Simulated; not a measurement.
# GeSe: a single-point run

The task is a single-point run on GeSe. The structure is shown as the input types it. The cell is built on a prototype (rocksalt) and needn't be the phase found in nature.

Computed with an electronic-structure code (density functional or hybrid calculation with the settings of its input, plane waves (as first typed), unless a step's input says otherwise).

7 further runs of the same task are left out: 1 for a known fault of the program, 6 that didn't finish.

### 1 The system as given

The structure is cubic, space group Fm-3m (No. 225). The conventional cell has a = 5.622 Å, b = 5.622 Å, c = 5.622 Å, α = 90.00°, β = 90.00°, γ = 90.00°. Ge (site symmetry m-3m) has 6 Se at 2.81 Å as nearest neighbours. Se (site symmetry m-3m) has 6 Ge at 2.81 Å as nearest neighbours.

As a file:

```
CELL_PARAMETERS angstrom
0.00000 2.81089 2.81089
2.81089 0.00000 2.81089
2.81089 2.81089 0.00000
ATOMIC_POSITIONS crystal
Ge 0.00000 0.00000 0.00000
Se 0.50000 0.50000 0.50000
```

### 2 Running it

File input.yaml:

```yaml
crystal:
  lattice:
    - [0.0, 2.8108905625, 2.8108905625]
    - [2.8108905625, 0.0, 2.8108905625]
    - [2.8108905625, 2.8108905625, 0.0]
  atoms:
    - { symbol: Ge, position: [0.0, 0.0, 0.0] }
    - { symbol: Se, position: [0.5, 0.5, 0.5] }
kpoints:
  mp_grid: { grid: [6, 6, 6] }
hamiltonian:
  xc: pbesol
scf:
  occupations: { method: fermi_dirac, width: 0.02 }
  n_extra_bands: 4
  convergence: { dr2_threshold: 1.0 }
  max_iter: 70
output:
  forces: true
  stress: true
  eigenvalues: true
```

Started as:

```bash
$ dft run input.yaml --threads 4 --pin off --max-ram 3686MiB --backend cpu --events-out ev --progress --plain --runs-dir out
```

Q: Will this input give a usable result? If not, why, and what should change?

The run converged and reported no error, with warnings (force scf threshold loose, stress scf threshold loose). Its log warns: «scf.convergence.dr2_threshold = 1e0 eV is looser than this run's default, which is 1e-7 eV or tighter. The error in the forces grows as the threshold's square root ...»

The threshold asked is loose, but the program put off the close and ended at dr2 = 4.6e-10, so little accuracy was lost here.

To check: delete scf.convergence.dr2_threshold (the default then holds).

Timing: of two timed runs behind this (inputs of 2 atoms), the shorter needed 0.87 s of wall time and the longer 0.91 s, on 4 threads of Arm Neoverse N1. Of these: PBEsol single point, 0.87 s. The hosts were shared with other jobs. The program was a development build.
